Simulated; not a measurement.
A relaxation computed with an electronic-structure code, from input to last step.

```yaml
crystal:
  lattice:
    - [8.3171737099, 0.0, 0.0]
    - [0.0, 4.4590343493, 0.0]
    - [0.0, 0.0, 6.1345778064]
  atoms:
    - { symbol: Ba, position: [0.18, 0.25, 0.125] }
    - { symbol: Ba, position: [0.82, 0.75, 0.875] }
    - { symbol: Ba, position: [0.32, 0.75, 0.625] }
    - { symbol: Ba, position: [0.68, 0.25, 0.375] }
    - { symbol: Ta, position: [0.036, 0.25, 0.61] }
    - { symbol: Ta, position: [0.964, 0.75, 0.39] }
    - { symbol: Ta, position: [0.464, 0.75, 0.11] }
    - { symbol: Ta, position: [0.536, 0.25, 0.89] }
basis:
  ecutwfc: 420
kpoints:
  mp_grid: { grid: [2, 4, 4] }
hamiltonian:
  xc: pbe
scf:
  occupations: { method: gaussian, width: 0.1 }
  lower_state_search: "off"
output:
  forces: true
  stress: true
  eigenvalues: true
relax:
  adjacent_minimum: "off"
  f_tol: 0.04
  max_steps: 70
  cell: { stress_tol: 0.4 }
```

```bash
dft run input.yaml --threads 1 --pin off --max-ram 2560MiB --backend cpu --events-out ev --progress --plain --runs-dir out
```

Level of theory: DFT PBE, scalar-relativistic, plane waves, PAW.

Of 8 frames 8 are shown, positions in Å and forces in eV/Å; the SCF threshold varies from step to step. Steps run on the plane waves of an earlier cell, with a Pulay correction in the pressure. The basis is chosen afresh for the last frame, the zero of the energies, and at times for earlier ones too; energy and pressure step there, also at an unchanged geometry. Here that happened at step 8 (-3 meV/atom, 0.1 GPa); the frames before carry an error of that size.

```xyz
8
Lattice="8.3172 0.0000 0.0000 0.0000 4.4590 0.0000 0.0000 0.0000 6.1346" Properties=species:S:1:pos:R:3:forces:R:3 pbc="T T T" step=1 free_energy_over_end_meV_per_atom=304.40 pressure_GPa=8.07
Ba    1.4971    1.1148    0.7668   -0.3827    0.0000   -0.2861
Ba    6.8201    3.3443    5.3678    0.3827    0.0000    0.2861
Ba    2.6615    3.3443    3.8341    0.3827    0.0000   -0.2861
Ba    5.6557    1.1148    2.3005   -0.3827    0.0000    0.2861
Ta    0.2994    1.1148    3.7421   -0.6333    0.0000   -0.4326
Ta    8.0178    3.3443    2.3925    0.6333    0.0000    0.4326
Ta    3.8592    3.3443    0.6748    0.6333    0.0000   -0.4326
Ta    4.4580    1.1148    5.4598   -0.6333    0.0000    0.4326
8
Lattice="8.7055 0.0000 0.0000 0.0000 4.5151 0.0000 0.0000 0.0000 6.4336" Properties=species:S:1:pos:R:3:forces:R:3 pbc="T T T" step=2 free_energy_over_end_meV_per_atom=131.28 pressure_GPa=3.46
Ba    1.5225    1.1288    0.7566   -0.1591    0.0000   -0.1625
Ba    7.1830    3.3864    5.6770    0.1591    0.0000    0.1625
Ba    2.8302    3.3864    3.9734    0.1591    0.0000   -0.1625
Ba    5.8753    1.1288    2.4602   -0.1591    0.0000    0.1625
Ta    0.2428    1.1288    3.8655   -0.1058    0.0000   -0.1685
Ta    8.4627    3.3864    2.5681    0.1058    0.0000    0.1685
Ta    4.1100    3.3864    0.6487    0.1058    0.0000   -0.1685
Ta    4.5955    1.1288    5.7849   -0.1058    0.0000    0.1685
8
Lattice="9.0810 0.0000 0.0000 0.0000 4.4157 0.0000 0.0000 0.0000 6.7328" Properties=species:S:1:pos:R:3:forces:R:3 pbc="T T T" step=3 free_energy_over_end_meV_per_atom=53.04 pressure_GPa=1.54
Ba    1.5533    1.1039    0.7436    0.1162    0.0000   -0.0102
Ba    7.5277    3.3118    5.9892   -0.1162    0.0000    0.0102
Ba    2.9872    3.3118    4.1100   -0.1162    0.0000   -0.0102
Ba    6.0937    1.1039    2.6228    0.1162    0.0000    0.0102
Ta    0.2433    1.1039    4.0087    0.1342    0.0000    0.0009
Ta    8.8377    3.3118    2.7241   -0.1342    0.0000   -0.0009
Ta    4.2972    3.3118    0.6423   -0.1342    0.0000    0.0009
Ta    4.7838    1.1039    6.0905    0.1342    0.0000   -0.0009
8
Lattice="9.4899 0.0000 0.0000 0.0000 4.2867 0.0000 0.0000 0.0000 7.0128" Properties=species:S:1:pos:R:3:forces:R:3 pbc="T T T" step=4 free_energy_over_end_meV_per_atom=16.27 pressure_GPa=-0.09
Ba    1.6658    1.0717    0.7759    0.1405    0.0000    0.0717
Ba    7.8241    3.2150    6.2369   -0.1405    0.0000   -0.0717
Ba    3.0792    3.2150    4.2823   -0.1405    0.0000    0.0717
Ba    6.4107    1.0717    2.7305    0.1405    0.0000   -0.0717
Ta    0.2869    1.0717    4.1702   -0.1440    0.0000   -0.2054
Ta    9.2029    3.2150    2.8426    0.1440    0.0000    0.2054
Ta    4.4580    3.2150    0.6638    0.1440    0.0000   -0.2054
Ta    5.0319    1.0717    6.3491   -0.1440    0.0000    0.2054
8
Lattice="9.8975 0.0000 0.0000 0.0000 4.1277 0.0000 0.0000 0.0000 7.1460" Properties=species:S:1:pos:R:3:forces:R:3 pbc="T T T" step=5 free_energy_over_end_meV_per_atom=15.28 pressure_GPa=0.86
Ba    1.8402    1.0319    0.8281   -0.0954    0.0000    0.0551
Ba    8.0573    3.0958    6.3179    0.0954    0.0000   -0.0551
Ba    3.1086    3.0958    4.4011    0.0954    0.0000    0.0551
Ba    6.7890    1.0319    2.7449   -0.0954    0.0000   -0.0551
Ta    0.2640    1.0319    4.2170    0.3125    0.0000    0.9593
Ta    9.6335    3.0958    2.9290   -0.3125    0.0000   -0.9593
Ta    4.6848    3.0958    0.6440   -0.3125    0.0000    0.9593
Ta    5.2128    1.0319    6.5020    0.3125    0.0000   -0.9593
8
Lattice="9.9432 0.0000 0.0000 0.0000 4.0862 0.0000 0.0000 0.0000 7.0994" Properties=species:S:1:pos:R:3:forces:R:3 pbc="T T T" step=6 free_energy_over_end_meV_per_atom=5.29 pressure_GPa=0.07
Ba    1.8208    1.0216    0.8566    0.0438    0.0000   -0.0258
Ba    8.1223    3.0647    6.2427   -0.0438    0.0000    0.0258
Ba    3.1507    3.0647    4.4063   -0.0438    0.0000   -0.0258
Ba    6.7924    1.0216    2.6931    0.0438    0.0000    0.0258
Ta    0.2694    1.0216    4.2487   -0.0332    0.0000   -0.1466
Ta    9.6737    3.0647    2.8507    0.0332    0.0000    0.1466
Ta    4.7021    3.0647    0.6990    0.0332    0.0000   -0.1466
Ta    5.2410    1.0216    6.4004   -0.0332    0.0000    0.1466
8
Lattice="9.8392 0.0000 0.0000 0.0000 4.1589 0.0000 0.0000 0.0000 7.0932" Properties=species:S:1:pos:R:3:forces:R:3 pbc="T T T" step=7 free_energy_over_end_meV_per_atom=3.49 pressure_GPa=0.02
Ba    1.8088    1.0397    0.8516    0.0019    0.0000   -0.0001
Ba    8.0304    3.1191    6.2416   -0.0019    0.0000    0.0001
Ba    3.1108    3.1191    4.3982   -0.0019    0.0000   -0.0001
Ba    6.7284    1.0397    2.6950    0.0019    0.0000    0.0001
Ta    0.2645    1.0397    4.2290   -0.0029    0.0000    0.0212
Ta    9.5747    3.1191    2.8642    0.0029    0.0000   -0.0212
Ta    4.6551    3.1191    0.6824    0.0029    0.0000    0.0212
Ta    5.1841    1.0397    6.4108   -0.0029    0.0000   -0.0212
8
Lattice="9.8392 0.0000 0.0000 0.0000 4.1589 0.0000 0.0000 0.0000 7.0932" Properties=species:S:1:pos:R:3:forces:R:3 pbc="T T T" step=8 free_energy_over_end_meV_per_atom=0.00 pressure_GPa=0.11
Ba    1.8088    1.0397    0.8516    0.0018    0.0000   -0.0002
Ba    8.0304    3.1191    6.2416   -0.0018    0.0000    0.0002
Ba    3.1108    3.1191    4.3982   -0.0018    0.0000   -0.0002
Ba    6.7284    1.0397    2.6950    0.0018    0.0000    0.0002
Ta    0.2645    1.0397    4.2290   -0.0040    0.0000    0.0190
Ta    9.5747    3.1191    2.8642    0.0040    0.0000   -0.0190
Ta    4.6551    3.1191    0.6824    0.0040    0.0000    0.0190
Ta    5.1841    1.0397    6.4108   -0.0040    0.0000   -0.0190
```

The start puts this composition into another compound's structure type, which needn't suit it. At the end the space group is Pnma (tolerance 0.05 Å).

It took 78 s on 1 thread of Intel(R) Xeon(R) 6975P-C (Granite Rapids), on a shared host, peak memory 0.66 GiB.

The k mesh is coarse. Spin–orbit coupling is left out, which can shift energies with elements as heavy as these.